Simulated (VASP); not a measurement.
# CuCl in VASP: one cell, several levels of theory

Aim: gap, levels, forces and stress of CuCl in the zincblende structure, under +1.0 % shear in the xy plane at fixed geometry. Runs: PBE, r2SCAN.

Program: VASP 6.6.1. PAW datasets, plane waves. Computed at 0 K without zero-point motion; spin polarisation is off.

## Step 1: The structure to begin with

The cell comes from an earlier relaxation with r2SCAN in another program, then strained, with the atoms relaxed again.

Space group Imm2 (No. 44), orthorhombic; conventional cell a = 3.769 Å, b = 3.807 Å, c = 5.358 Å, 19.22 Å³ an atom. Near Cu stand 4 Cl at 2.32 Å; near Cl stand 4 Cu at 2.32 Å.

Coordinates:

```cif
data_structure
_symmetry_space_group_name_H-M 'Imm2'
_symmetry_Int_Tables_number 44
_cell_length_a 3.7694
_cell_length_b 3.8073
_cell_length_c 5.3575
_cell_angle_alpha 90.000
_cell_angle_beta 90.000
_cell_angle_gamma 90.000
_cell_volume 76.89
loop_
_atom_site_label
_atom_site_type_symbol
_atom_site_symmetry_multiplicity
_atom_site_Wyckoff_symbol
_atom_site_fract_x
_atom_site_fract_y
_atom_site_fract_z
_atom_site_occupancy
Cu1 Cu 2 a 0.50000 0.50000 0.49839 1
Cl1 Cl 2 b 0.00000 0.50000 0.75161 1
```

## Step 2: Single point with PBE

Contents of INCAR:

```
ENCUT = 520.000000
SIGMA = 0.020000
EDIFF = 1.00e-07
GGA = PE
PREC = Accurate
IBRION = -1
ISIF = 2
ISMEAR = -1
NBANDS = 16
NELM = 120
NSW = 0
LASPH = .TRUE.
LCHARG = .FALSE.
LWAVE = .FALSE.
LREAL = .FALSE.
```

Contents of KPOINTS:

```
KPOINTS created by Atomic Simulation Environment
0
Gamma
8 8 8
0 0 0
```

Contents of KPOINTS_OPT:

```
special points
6
Reciprocal
0.0000000000 0.0000000000 0.0000000000 1
-0.5000000000 -0.5000000000 0.0000000000 1
-0.3750000000 -0.3750000000 0.2500000000 1
-0.3750000000 0.0000000000 0.3750000000 1
0.0000000000 0.0000000000 0.5000000000 1
-0.5000000000 -0.2500000000 0.2500000000 1
```

Contents of POSCAR:

```
Cu Cl
 1.0000000000000000
     0.0133937809000000    2.6787561796000001    2.6787561796000001
     2.6787561796000001    0.0133937809000000    2.6787561796000001
     2.6921499605000001    2.6921499605000001    0.0000000000000000
 Cu  Cl
   1   1
Cartesian
 -0.0000000000000000 -0.0000000000000000  0.0086490049873686
  1.3460749802500003  1.3460749802500003  1.3307290848126314
```

Potentials: the recommended PBE PAW datasets, 18 valence electrons in the neutral cell.

Command:

```console
> mpirun -np 1 vasp_std
```

Printed to the terminal (iteration lines stand in OSZICAR):

```text
POSCAR found type information on POSCAR CuCl
 POSCAR found :  2 types and       2 ions
 LDA part: xc-table for (Slater+PW92), standard interpolation
 POSCAR, INCAR and KPOINTS ok, starting setup
 FFT: planning ... GRIDC
 FFT: planning ... GRID_SOFT
 FFT: planning ... GRID
 WAVECAR not read
 entering main loop
 Start KPOINTS_OPT (optional k-point list driver)
k-point batch [1-6\6]
```

OSZICAR:

```text
N       E                     dE             d eps       ncg     rms          rms(c)
DAV:   1     0.113994263710E+03    0.11399E+03   -0.84749E+03  3072   0.138E+03
DAV:   2     0.251806823764E+01   -0.11148E+03   -0.10111E+03  3376   0.263E+02
DAV:   3    -0.632787592087E+01   -0.88459E+01   -0.87268E+01  3888   0.770E+01
DAV:   4    -0.654401867473E+01   -0.21614E+00   -0.21589E+00  3792   0.117E+01
DAV:   5    -0.655227818118E+01   -0.82595E-02   -0.82591E-02  4328   0.252E+00    0.550E+00
DAV:   6    -0.641721413567E+01    0.13506E+00   -0.14719E+00  3624   0.332E+01    0.325E+00
DAV:   7    -0.633431956824E+01    0.82895E-01   -0.46866E-01  3208   0.183E+01    0.194E+00
DAV:   8    -0.633239441907E+01    0.19251E-02   -0.14245E-02  4896   0.120E+00    0.699E-01
DAV:   9    -0.633220031313E+01    0.19411E-03   -0.31205E-03  4032   0.150E+00    0.646E-02
DAV:  10    -0.633224289365E+01   -0.42581E-04   -0.45182E-04  4944   0.399E-01    0.349E-02
DAV:  11    -0.633229409626E+01   -0.51203E-04   -0.94374E-05  4160   0.123E-01    0.171E-02
DAV:  12    -0.633229215286E+01    0.19434E-05   -0.52538E-06  4704   0.310E-02    0.939E-03
DAV:  13    -0.633229225186E+01   -0.99000E-07   -0.20357E-06  4744   0.237E-02    0.323E-03
DAV:  14    -0.633229232151E+01   -0.69651E-07   -0.12681E-07  3216   0.644E-03
   1 F= -.63322923E+01 E0= -.63322923E+01  d E =-.136154E-08
       N       E                     dE             ncg
DAV:   1     0.340600572588E+04   -0.25968E+04      200
DAV:   2     0.275519227671E+04   -0.65081E+03      232
DAV:   3     0.270730970699E+04   -0.47883E+02      248
DAV:   4     0.270619573769E+04   -0.11140E+01      240
DAV:   5     0.270614996526E+04   -0.45772E-01      264
DAV:   6     0.270614858774E+04   -0.13775E-02      248
DAV:   7     0.270614852504E+04   -0.62696E-04      288
DAV:   8     0.270614852490E+04   -0.13504E-06      216
DAV:   9     0.270614852490E+04   -0.21441E-08      184
```

The lines after F= are the extra pass for the points of KPOINTS_OPT, at fixed density; their E is not a total energy.

OUTCAR, selected sections:

```text
k-points           NKPTS =     95   k-points in BZ     NKDIM =     95   number of bands    NBANDS=     16

   NELECT =      18.0000    total number of electrons

   dimension x,y,z NGX =    28 NGY =   28 NGZ =   28
   dimension x,y,z NGXF=    56 NGYF=   56 NGZF=   56

  energy-cutoff  :      520.00
  volume of cell :       38.44
      direct lattice vectors                 reciprocal lattice vectors
     0.013393781  2.678756180  2.678756180    -0.187591751  0.187591751  0.186653792
     2.678756180  0.013393781  2.678756180     0.187591751 -0.187591751  0.186653792
     2.692149961  2.692149961  0.000000000     0.185725167  0.185725167 -0.186653792

 k-points in reciprocal lattice and weights: KPOINTS created by Atomic Simulation Env
   0.00000000  0.00000000  0.00000000       0.002
   0.12500000 -0.00000000  0.00000000       0.008
   0.25000000 -0.00000000  0.00000000       0.008
   0.37500000 -0.00000000  0.00000000       0.008
   0.50000000 -0.00000000  0.00000000       0.004
   0.12500000  0.12500000  0.00000000       0.004
   0.25000000  0.12500000  0.00000000       0.008
   0.37500000  0.12500000  0.00000000       0.008
[... 87 more k-points ...]

 E-fermi :   4.5054

 k-point     1 :       0.0000    0.0000    0.0000
  band No.  band energies     occupation
      1     -13.0045      2.00000
      2      -0.9113      2.00000
      3      -0.8804      2.00000
      4      -0.8484      2.00000
      5       2.6110      2.00000
      6       2.6111      2.00000
      7       4.1821      2.00000
      8       4.1912      2.00000
      9       4.2003      2.00000
     10       4.7943      0.00000
     11      10.8667      0.00000
     12      10.9402      0.00000
     13      11.0142      0.00000
     14      15.9789      0.00000
     15      15.9817      0.00000
     16      17.1028      0.00000

 k-point     2 :       0.1250   -0.0000    0.0000
  band No.  band energies     occupation
      1     -12.9380      2.00000
      2      -1.1691      2.00000
      3      -0.9054      2.00000
      4      -0.8665      2.00000
      5       2.6010      2.00000
      6       2.6025      2.00000
      7       3.8056      2.00000
      8       4.1147      2.00000
      9       4.1200      2.00000
     10       5.4648      0.00000
     11      10.6303      0.00000
     12      11.0828      0.00000
     13      11.1677      0.00000
     14      15.4107      0.00000
     15      15.4319      0.00000
     16      17.4895      0.00000

 k-point     3 :       0.2500   -0.0000    0.0000
  band No.  band energies     occupation
      1     -12.7708      2.00000
      2      -1.8194      2.00000
      3      -0.8938      2.00000
      4      -0.8635      2.00000
      5       2.5998      2.00000
      6       2.6061      2.00000
      7       3.3107      2.00000
      8       3.9199      2.00000
      9       3.9293      2.00000
     10       6.4706      0.00000
     11      10.3068      0.00000
     12      11.4162      0.00000
     13      11.4558      0.00000
     14      15.1563      0.00000
     15      15.2268      0.00000
     16      16.5928      0.00000

 k-point     4 :       0.3750   -0.0000    0.0000
  band No.  band energies     occupation
      1     -12.5931      2.00000
      2      -2.3894      2.00000
      3      -0.8861      2.00000
      4      -0.8644      2.00000
      5       2.6435      2.00000
      6       2.6552      2.00000
      7       2.9095      2.00000
      8       3.6953      2.00000
      9       3.7175      2.00000
     10       7.0213      0.00000
     11      10.7221      0.00000
     12      11.4196      0.00000
     13      11.4207      0.00000
     14      16.1157      0.00000
     15      16.1582      0.00000
     16      16.2314      0.00000

 k-point     5 :       0.5000   -0.0000    0.0000
  band No.  band energies     occupation
      1     -12.5161      2.00000
      2      -2.6110      2.00000
      3      -0.8842      2.00000
      4      -0.8660      2.00000
      5       2.6823      2.00000
      6       2.6957      2.00000
      7       2.7544      2.00000
      8       3.5867      2.00000
      9       3.6140      2.00000
     10       7.1210      0.00000
     11      11.1383      0.00000
     12      11.3408      0.00000
     13      11.3484      0.00000
     14      16.2582      0.00000
     15      17.2745      0.00000
     16      17.4012      0.00000

 k-point     6 :       0.1250    0.1250    0.0000
  band No.  band energies     occupation
      1     -12.9168      2.00000
      2      -1.2251      2.00000
      3      -0.9319      2.00000
      4      -0.8669      2.00000
      5       2.5519      2.00000
      6       2.6400      2.00000
      7       3.8759      2.00000
      8       3.9831      2.00000
      9       3.9934      2.00000
     10       5.6941      0.00000
     11      10.2645      0.00000
     12      11.3018      0.00000
     13      11.4277      0.00000
     14      14.3799      0.00000
     15      16.1169      0.00000
     16      18.3667      0.00000

 k-point     7 :       0.2500    0.1250    0.0000
  band No.  band energies     occupation
      1     -12.7838      2.00000
      2      -1.6844      2.00000
      3      -0.9415      2.00000
      4      -0.8952      2.00000
      5       2.5143      2.00000
      6       2.6630      2.00000
      7       3.4612      2.00000
      8       3.7768      2.00000
      9       3.8776      2.00000
     10       6.5920      0.00000
     11       9.8931      0.00000
     12      11.5500      0.00000
     13      11.7507      0.00000
     14      13.9292      0.00000
     15      16.0406      0.00000
     16      18.1376      0.00000

 k-point     8 :       0.3750    0.1250    0.0000
  band No.  band energies     occupation
      1     -12.6086      2.00000
      2      -2.1992      2.00000
      3      -0.9674      2.00000
      4      -0.9320      2.00000
      5       2.5451      2.00000
      6       2.6922      2.00000
      7       2.9952      2.00000
      8       3.5725      2.00000
      9       3.6952      2.00000
     10       7.3764      0.00000
     11      10.1077      0.00000
     12      11.2532      0.00000
     13      11.8786      0.00000
     14      14.8655      0.00000
     15      16.6440      0.00000
     16      17.4509      0.00000

 k-point     9 :       0.5000    0.1250    0.0000
  band No.  band energies     occupation
      1     -12.4954      2.00000
      2      -2.4886      2.00000
      3      -1.0510      2.00000
      4      -0.9073      2.00000
      5       2.6051      2.00000
      6       2.6898      2.00000
      7       2.7737      2.00000
      8       3.4997      2.00000
      9       3.5049      2.00000
     10       7.6293      0.00000
     11      10.3382      0.00000
     12      11.5501      0.00000
     13      11.7322      0.00000
     14      16.0504      0.00000
     15      17.3050      0.00000
     16      17.5982      0.00000

 k-point    10 :      -0.3750    0.1250    0.0000
  band No.  band energies     occupation
      1     -12.5199      2.00000
      2      -2.4194      2.00000
      3      -1.0861      2.00000
      4      -0.8783      2.00000
      5       2.6116      2.00000
      6       2.6644      2.00000
      7       2.8385      2.00000
      8       3.4244      2.00000
      9       3.6483      2.00000
     10       7.6147      0.00000
     11      10.4411      0.00000
     12      11.2843      0.00000
     13      11.6682      0.00000
     14      15.7855      0.00000
     15      16.9379      0.00000
     16      17.7388      0.00000

 k-point    11 :      -0.2500    0.1250    0.0000
  band No.  band energies     occupation
      1     -12.6651      2.00000
      2      -2.0282      2.00000
      3      -1.0476      2.00000
      4      -0.8636      2.00000
      5       2.5463      2.00000
      6       2.6766      2.00000
      7       3.1501      2.00000
      8       3.5335      2.00000
      9       3.8889      2.00000
     10       7.1957      0.00000
     11      10.2491      0.00000
     12      11.0832      0.00000
     13      11.6479      0.00000
     14      14.5051      0.00000
     15      16.4192      0.00000
     16      17.6316      0.00000

 k-point    12 :      -0.1250    0.1250    0.0000
  band No.  band energies     occupation
      1     -12.8370      2.00000
      2      -1.5119      2.00000
      3      -0.9563      2.00000
      4      -0.8757      2.00000
      5       2.5527      2.00000
      6       2.6374      2.00000
      7       3.5865      2.00000
      8       3.7846      2.00000
      9       4.0798      2.00000
     10       6.2220      0.00000
     11      10.2763      0.00000
     12      11.3315      0.00000
     13      11.3434      0.00000
     14      14.4931      0.00000
     15      15.5736      0.00000
     16      18.3589      0.00000

[... the tables of k-points 13 to 95 left out ...]

  Total        0.5089252      0.5089252      0.5096933     -0.0373428      0.0000000      0.0000000
  in kB       21.2102538     21.2102538     21.2422627     -1.5563216      0.0000000      0.0000000
  external PRESSURE =      21.2209234 kB  Pullay stress =       0.0000000 kB

 POSITION                                       TOTAL-FORCE (eV/Angst)
 -----------------------------------------------------------------------------------
      2.69215      2.69215      0.00865        -0.000000     -0.000000      0.003296
      1.34607      1.34607      1.33073         0.000000      0.000000     -0.003296
 -----------------------------------------------------------------------------------
    total drift:                               -0.000001     -0.000001      0.000271

  FREE ENERGIE OF THE ION-ELECTRON SYSTEM (eV)
  ---------------------------------------------------
  free  energy   TOTEN  =        -6.3322923215 eV

  energy  without entropy=       -6.3322923202  energy(sigma->0) =       -6.33229232
```

Run time: 38 s. Hardware: 1 MPI rank of Intel Xeon Platinum 8488C, shared host; peak memory 0.22 GiB.

The levels at the points of KPOINTS_OPT are read from vasprun.xml.

Near the gap, in eV above the top of the last filled band v; c is the band after it:

```
point    v−1      v     c   c+1
    Γ  -0.01   0.00  0.59  6.67
    X  -1.18  -1.18  3.41  4.54
    U  -1.10  -0.94  4.29  5.16
    K  -1.10  -0.94  4.22  5.22
    L  -0.63  -0.60  2.98  6.89
    W  -1.19  -0.85  5.06  5.38
```

Gap with PBE: 0.59 eV, direct (Γ). The pressure is 2.12 GPa; the forces vanish within 0.01 eV/Å.

(Continued in part 2 of 2.)
